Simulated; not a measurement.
Method: DFT PBE, scalar-relativistic, plane waves, PAW. Settings: cutoff 420 eV, Γ-centred meshes spaced at most about 0.3 Å⁻¹ (2π included), Gaussian smearing. No spin polarisation.

All energies are static (0 K, no zero-point motion).

Two relaxed structures of Mg₃S₂:

A.

Space group I4/mmm (No. 139). a = 3.622 Å, b = 3.622 Å, c = 15.230 Å, α = 90.00°, β = 90.00°, γ = 90.00°
```csv
atom,site,symmetry,x,y,z
Mg,2a,4/mmm,0.0000,0.0000,0.0000
Mg,4e,4mm,0.0000,0.0000,0.3461
S,4e,4mm,0.0000,0.0000,0.1669
```

B.

Space group R-3m:H (No. 166). a = 3.661 Å, b = 3.661 Å, c = 25.730 Å, α = 90.00°, β = 90.00°, γ = 120.00°
```
atom  site  symmetry       x       y       z
  Mg    3a       -3m  0.0000  0.0000  0.0000
  Mg    6c        3m  0.3333  0.6667  0.8820
   S    6c        3m  0.6667  0.3333  0.7258
```

Task: Which would you expect to be lower, and how large is the difference?

Result: B is lower, by 117 meV/atom. A has space group I4/mmm (No. 139), 20.0 Å³/atom and a gap of 0.43 eV on its mesh; B has the anti-tetradymite type, space group R-3m (No. 166), 19.9 Å³/atom and a gap of 0.14 eV. Counting S atoms around Mg (those within 1.25 times the shortest such distance or 1.15 times the sum of covalent radii, 1.27 where that leaves under three; a slash parts the counts of unlike sites), A has Mg 2/5 and B has Mg 3/6. In A, Mg on a site of symmetry 4/mmm is surrounded by 2 S at 2.54 Å; around Mg on a site of symmetry 4mm lie 4 S at 2.57 Å and 1 S at 2.73 Å; around S lie 5 Mg at 2.54–2.57 Å and 1 Mg at 2.73 Å. In B, Mg on a site of symmetry -3m is surrounded by 6 S at 2.60 Å; around Mg on a site of symmetry 3m lie 3 S at 2.60 Å; around S lie 6 Mg at 2.60 Å. Both come from invented guesses.

Kohn–Sham gaps at this level usually fall short of measured ones. Cells relaxed within their symmetry can be saddle points.
